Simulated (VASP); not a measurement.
Runs of VASP 6.6.1 on MgSe. It takes space group P-6m2 (No. 187, hexagonal). The conventional cell has a = 3.591 Å, b = 3.591 Å, c = 3.459 Å, α = 90.00°, β = 90.00°, γ = 120.00°. Mg (site symmetry -6m2) has 6 Se at 2.70 Å as nearest neighbours. Se (site symmetry -6m2) has 6 Mg at 2.70 Å as nearest neighbours. The cell was built by a generator and needn't be a form met in nature.

| task | cell | k mesh | cutoff (eV) | smearing | gap on the mesh (eV) | pressure (GPa) | relaxed volume (Å³/atom) |
| --- | --- | --- | --- | --- | --- | --- | --- |
| relaxation of cell and atoms | relaxed | 6 × 6 × 6 | 600 | gaussian 0.1 eV | 0.43 | 0.0 | 21.85 |
| single point | P-6m2, 21.86 Å³/atom | 12 × 12 × 10 | 520 | gaussian 0.02 eV | 0.44 | -0.1 | - |
| single point | P-6m2, 19.32 Å³/atom | 6 × 6 × 6 | 520 | gaussian 0.1 eV | none | 8.2 | - |
| relaxation of cell and atoms | relaxed | 12 × 12 × 10 | 600 | gaussian 0.02 eV | 0.44 | 0.0 | (a) |
| single point | P-6m2, 21.89 Å³/atom | 6 × 6 × 6 | 520 | gaussian 0.1 eV | 0.43 | -0.1 | - |

Alike in all rows: level PBE; potentials or basis VASP PAW PBE potentials, release 64 (Mg, Se); no spin polarisation.

Question: Estimate the missing entries.

Answer: (a) 21.82.

A k mesh can miss the band edges, and the runs leave out spin-orbit coupling on Se.

A gap of «none» marks a metal or a gap under the smearing width.

Wall-clock times with 2 atoms in the input: PBE single point (3 runs), 9.4 to 29 s each; PBE cell relaxation (2 runs), 32 to 44 s each. They ran on one MPI rank of Intel Xeon Platinum 8488C (Sapphire Rapids). Launch command: `mpirun -np 1 vasp_std > vasp.out`. Each time covers all that its run computed. The hosts were shared, so the times are rough.
